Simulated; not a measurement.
## Defects and dopants in LaSi2

Calculated with a plane-wave PAW code (scalar-relativistic, PAW set soft_2), not measured. The host crystal, relaxed (Kohn–Sham gap 0.00 eV):

```
La Si
1.0
    -2.13305    2.13305    6.92405
     2.13305   -2.13305    6.92405
     2.13305    2.13305   -6.92405
La Si
2 4
Direct
  0.00000 0.00000 0.00000
  0.75000 0.25000 0.50000
  0.41515 0.41515 0.00000
  0.16515 0.66515 0.50000
  0.33485 0.83485 0.50000
  0.58485 0.58485 0.00000
```

Atoms are relaxed in small periodic supercells at the host's cell. Formation energies are those of the neutral defect, with atoms from and to the elements' standard states and no corrections; they are left out where an element with a U changes, an open 4f shell is known to end too high at times, atoms moved far or the cell holds a carrier in a band. Distances are those to the atoms of the nearest element, out to 1.25 times the shortest (mean and range); atoms of other elements can lie among them. They are left out where the atom moved off its site or the cell is too small to hold the shell. Moments under 0.05 μB aren't shown.

| defect | method | host atoms | formation energy (eV) | nearest element, host → defect (Å) | notes |
| --- | --- | --- | --- | --- | --- |
| F interstitial | PBEsol | 30 | ? | – | b |
| Ba on a Si site | PBEsol | 30 | – | – | a |
| La vacancy | PBEsol | 30 | 4.04 | 12 Si: 3.20 (3.13 to 3.24) → 3.17 (3.08 to 3.22) | – |

Notes: a, atoms moved by 0.8 Å or more, so the name tells the start and not the end, and no energy is given; b, one start site alone, and another structure may lie lower.

Task: Fill in the withheld row.

Result: formation energy (eV): -2.83.

Caveats: one start alone; small cells.

Wall-clock times, where recorded: PBEsol single point (3 runs, 30 atoms), 2 to 5.2 s each; PBEsol cell relaxation (3 runs, 6 atoms), 11 to 33 s each; PBEsol relaxation (3 runs, 29 to 31 atoms), 39 s to 5.9 min each. They ran on 8 threads of AMD EPYC 9R45 (Zen 5) or Arm Neoverse V2. Launch command: `dft run input.yaml --threads 8 --pin off --max-ram 14336MiB --backend cpu --events-out ev --progress --plain --runs-dir out`. Each time covers all that its run computed. The machines were shared with other jobs. The program was a development build.
